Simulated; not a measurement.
Theory: DFT PBE, scalar-relativistic, plane waves, PAW. Settings: cutoff 420 eV, Γ-centred meshes spaced at most about 0.3 Å⁻¹ (2π included), Gaussian smearing. No spin polarisation.

All energies are static (0 K, no zero-point motion).

Two relaxed structures of Ga₂AsP:

A.

```
Ga P As
1.0
     3.97599    0.00000    0.00000
     0.00000    3.97599    0.00000
     0.00000    0.00000    5.62547
Ga P As
2 1 1
Direct
  0.50000 0.00000 0.74095
  0.00000 0.50000 0.25905
  0.00000 0.00000 0.50000
  0.50000 0.50000 0.00000
```

B.

```
Ga P As
1.0
     1.98816    1.14787    6.49807
    -1.98816    1.14787    6.49807
     0.00000   -2.29573    6.49807
Ga P As
2 1 1
Direct
  0.99747 0.99747 0.99747
  0.50264 0.50264 0.50264
  0.62505 0.62505 0.62505
  0.12485 0.12485 0.12485
```

Question: Which placement of the atoms is lower in energy, and by how much?

Answer: They are level within the accuracy (under 1 meV/atom apart). The two share one framework of sites and differ in which element sits where. A has P and As ordered on zinc blende sites, space group P-4m2 (No. 115), 22.2 Å³/atom and a gap of 0.81 eV on its mesh; B has P and As ordered on zinc blende sites, space group R3m (No. 160), 22.2 Å³/atom and a gap of 0.73 eV. Counting As or P atoms around Ga (for each partner element, those within 1.25 times its shortest distance or 1.15 times the sum of covalent radii, where it is the nearest in units of that sum or under 1.3), A and B both have Ga 4. Origin: A, invented; B, reached from a Materials Project cell. Shaken at random and relaxed again, A came back. Checks on A: phonons real on a 2×2×1 q mesh, imaginary between its points (to 18i cm⁻¹, which can come from the interpolation).

Kohn–Sham gaps at this level usually fall short of measured ones. Cells without such a test can be saddle points.
